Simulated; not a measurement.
Level of theory: DFT PBE, scalar-relativistic, plane waves, PAW. All cells share a 420 eV cutoff and Γ-centred k meshes spaced about 0.3 Å⁻¹ or finer (0.25 for metals, 2π included). No spin polarisation.

All energies are static (0 K, no zero-point motion).

Compare these two cells of Al2H, each relaxed at this level.

1.

```
Al H
1.0
     1.41522    0.81708    5.46023
    -1.41522    0.81708    5.46023
     0.00000   -1.63415    5.46023
Al H
2 1
Direct
  0.51623 0.51623 0.51623
  0.99448 0.99448 0.99448
  0.11429 0.11429 0.11429
```

2.

```
Al H
1.0
     2.83947    0.00000    0.00000
     0.00000    2.83947    0.00000
     0.00000    0.00000    4.66290
Al H
2 1
Cartesian
  0.0000 1.4197 1.3141
  1.4197 0.0000 3.3488
  0.0000 0.0000 0.0000
```

Question: Which would you expect to be lower, and how large is the difference?

Answer: They are level within the accuracy (2 meV/atom apart, with cell 1 the lower in these runs). Cell 1 has space group R3m (No. 160), 12.6 Å³/atom and no gap on its mesh; cell 2 has space group P-4m2 (No. 115), 12.5 Å³/atom and no gap. Counting H atoms around Al (those within 1.25 times the shortest such distance or 1.15 times the sum of covalent radii, 1.27 where that leaves under three; a slash parts the counts of unlike sites), cell 1 has Al 1/3 and cell 2 has Al 2. Even the lower one lies +0.23 eV/atom against the reference forms of the elements (uncorrected), so neither is stable at this level. In cell 1, Al on its first site is surrounded by 3 H at 1.98 Å and 9 Al at 2.83–2.88 Å; Al on its second site has 1 H at 1.96 Å and 9 Al at 2.83–2.88 Å; around H lie 4 Al at 1.96–1.98 Å. In cell 2, Al is surrounded by 2 H at 1.93 Å, 8 Al at 2.84–2.86 Å and 4 Al at 3.31 Å; around H lie 4 Al at 1.93 Å. Both come from trial cells of a structure search, whose lowest cell (R-3m, 16.2 Å³/atom) lies 93 meV/atom below the lower of the two.

The k mesh leaves some 4 meV/atom of noise in the energy of each metallic cell. With hydrogen, zero-point motion can shift such differences by 10 meV/atom or more. With atoms moved at random, cell 1 (by 72 meV/atom) fell into a lower structure and cell 2 came back. Some structure types and database cells were kept out of the candidates from the start, so a known form may be missing.

Time and hardware: 3 of the runs behind this (PBE cell relaxation; inputs of 3 to 6 atoms) took 26 s to 1.7 min of wall time each, on one thread of Arm Neoverse V2. Launch command: `dft run input.yaml --threads 1 --pin off --max-ram 2560MiB --backend cpu --events-out ev --progress --plain --runs-dir out`. The hosts were shared, so the times are rough. The program was a development build.
